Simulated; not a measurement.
All numbers below come from an electronic-structure code, DFT PBE, scalar-relativistic, plane waves, PAW, and for the lanthanide a 4f-in-core norm-conserving potential. All cells share a 630 eV cutoff and Γ-centred k meshes spaced about 0.3 Å⁻¹ or finer (0.25 for metals, 2π included). No spin polarisation.

These are static total energies at zero pressure.

Two relaxed structures of Dy3C:

1.

Space group I4/mmm (No. 139). a = 3.617 Å, b = 3.617 Å, c = 14.705 Å, α = 90.00°, β = 90.00°, γ = 90.00°
| atom | site | symmetry | x | y | z |
| --- | --- | --- | --- | --- | --- |
| Dy | 4e | 4mm | 0.0000 | 0.0000 | 0.1630 |
| Dy | 2b | 4/mmm | 0.5000 | 0.5000 | 0.0000 |
| C | 2a | 4/mmm | 0.0000 | 0.0000 | 0.0000 |

2.

Space group C222 (No. 21). a = 3.543 Å, b = 6.242 Å, c = 9.353 Å, α = 90.00°, β = 90.00°, γ = 90.00°
```tsv
atom	site	symmetry	x	y	z
Dy	2a	222	0.0000	0.0000	0.0000
Dy	4k	..2	0.2500	0.2500	0.6566
C	2c	222	0.5000	0.0000	0.5000
```

Question: Which would you expect to be lower, and how large is the difference?

Answer: Cell 1 is lower, by 182 meV/atom. Cell 1 has space group I4/mmm (No. 139), 24.0 Å³/atom and no gap on its mesh; cell 2 has space group C222 (No. 21), 25.9 Å³/atom and no gap. Counting Dy atoms around C (those within 1.25 times the shortest such distance or 1.15 times the sum of covalent radii, 1.27 where that leaves under three), cell 1 has C 6 and cell 2 has C 4. The denser one is the lower, and pressure would at first widen the difference. In cell 1, Dy on a site of symmetry 4mm has 1 C at 2.40 Å and 12 Dy at 3.51–3.62 Å; around Dy on a site of symmetry 4/mmm lie 4 C at 2.56 Å and 12 Dy at 3.51–3.62 Å; C is surrounded by 2 Dy at 2.40 Å and 4 Dy at 2.56 Å. In cell 2, Dy on a site of symmetry 222 is surrounded by 10 Dy at 3.54–3.68 Å; around Dy on a site of symmetry 2 lie 2 C at 2.32 Å, 2 C at 3.41 Å and 10 Dy at 3.42–3.68 Å; C is surrounded by 4 Dy at 2.32 Å. Both come from trial cells of a structure search.

In I4/mmm, C222 an odd number of valence electrons (the lanthanide is held trivalent, its 4f shell in the core) allows no gap without spin; another valence of the lanthanide, a larger cell or a magnetic state could open one. With atoms moved at random, cell 1 came back. Cell 2 had no clear such test and can be a saddle point.

The lanthanide is trivalent by construction, without f bands, f moments or other valences.

Wall-clock times, where recorded: PBE cell relaxation (2 runs, 4 atoms), 5.4 to 8.7 min each on one thread; PBE phonon run, 15 min on 3 threads. They ran on Arm Neoverse V1. Launch command of the longest: `dft run input.yaml --threads 3 --pin off --max-ram 8448MiB --backend cpu --events-out ev --progress --plain --runs-dir out`. Each time covers all that its run computed. The hosts were shared, so the times are rough. The program was a development build.
